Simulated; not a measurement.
AlB2-type LuGe2

The computed numbers are results of PBE, scalar-relativistic (no spin polarisation) in a plane-wave PAW code at 420 eV, Γ-centred 10×10×8 mesh, 0.05 eV Gaussian smearing; PAW files: the program's generated set soft_2.

```yaml
crystal:
  lattice:
    - [4.40105, 0.00000, 0.00000]
    - [-2.20052, 3.81142, 0.00000]
    - [0.00000, 0.00000, 3.75873]
  atoms:
    - { symbol: Lu, position: [0.00000, 0.00000, 0.00000] }
    - { symbol: Ge, position: [0.33333, 0.66667, 0.50000] }
    - { symbol: Ge, position: [0.66667, 0.33333, 0.50000] }
```

The cell came from substitution into a structure type; no database entry of this phase was matched, which doesn't show that none exists.

Q: Which orbitals carry the states at the Fermi level, and how many states are there?

A: Within 0.1 eV of it: Ge 4p 40 %, Lu 5d 39 %, Ge 4s 17 % (shares among the projected shells; no valence p shell of Lu is among them). Semilocal functionals place a filled 4f shell too near the Fermi level, by some eV. The density of states at the Fermi level is about 1.4 states/eV per cell, averaged over 0.3 eV.

Density of states (tetrahedra, averaged over 0.4 eV; states/eV per cell of 3 atoms; energy in eV from the Fermi level; projections on Löwdin-orthogonalised atomic orbitals, summed over sites):

```
    E  total  Lu 4f  Lu 5d  Ge 4p  Ge 4s  Lu 6s
-7.65    0.6    0.0    0.1    0.2    0.3    0.0
-7.25    0.5    0.0    0.1    0.2    0.2    0.0
-6.85    0.4    0.0    0.0    0.1    0.2    0.0
-6.45    0.3    0.0    0.0    0.1    0.2    0.0
-6.05    0.4    0.1    0.0    0.1    0.1    0.0
-5.65   34.6   34.0    0.1    0.4    0.1    0.0
-5.25    1.2    0.6    0.1    0.4    0.1    0.0
-4.85    0.9    0.1    0.1    0.6    0.1    0.1
-4.45    1.5    0.0    0.2    1.1    0.1    0.1
-4.05    1.5    0.0    0.2    1.1    0.1    0.1
-3.65    1.4    0.0    0.2    1.1    0.1    0.0
-3.25    1.2    0.0    0.2    0.9    0.0    0.0
-2.85    1.0    0.0    0.2    0.7    0.0    0.0
-2.45    1.2    0.0    0.3    0.7    0.1    0.0
-2.05    1.3    0.0    0.4    0.7    0.1    0.0
-1.65    1.7    0.0    0.6    0.9    0.2    0.0
-1.25    1.9    0.0    0.7    1.0    0.2    0.0
-0.85    1.5    0.0    0.4    0.7    0.2    0.1
-0.45    1.3    0.0    0.5    0.5    0.2    0.0
-0.05    1.4    0.0    0.5    0.5    0.2    0.1
 0.35    1.2    0.0    0.5    0.5    0.2    0.1
 0.75    1.3    0.0    0.5    0.5    0.1    0.1
 1.15    1.7    0.0    0.7    0.6    0.2    0.1
 1.55    2.1    0.0    1.1    0.6    0.1    0.2
 1.95    2.3    0.0    1.3    0.5    0.1    0.2
 2.35    2.7    0.0    1.4    0.6    0.2    0.3
 2.75    2.2    0.0    1.3    0.4    0.2    0.2
 3.15    2.8    0.0    1.8    0.4    0.2    0.2
 3.55    3.1    0.0    1.9    0.5    0.3    0.2
 3.95    2.9    0.0    1.6    0.7    0.3    0.2
 4.35    2.5    0.0    1.2    0.6    0.2    0.2
 4.75    2.9    0.0    1.3    0.8    0.1    0.2
 5.15    2.8    0.0    1.1    0.9    0.1    0.2
 5.55    2.0    0.0    0.6    0.7    0.1    0.2
 5.95    1.9    0.0    0.5    0.7    0.1    0.1
```

The calculation's cell holds 53 valence electrons, an odd number. Without magnetic order each band takes two, so one stays part-filled and the crystal must be a metal. (Only strong correlation, outside this picture, could make a Mott insulator of it.)

Scalar-relativistic only: spin–orbit splittings of the heavy atoms' levels are missing. Spin polarisation wasn't tried.

Timing: the PBE single point behind this (3 atoms in its input) took 26 s on 2 threads of Arm Neoverse V2, with a peak memory of 0.54 GiB. The command was `dft run input.yaml --threads 2 --pin off --max-ram 2662MiB --backend cpu --events-out ev --progress --plain --runs-dir out`. The host was shared, and the program was a development build.
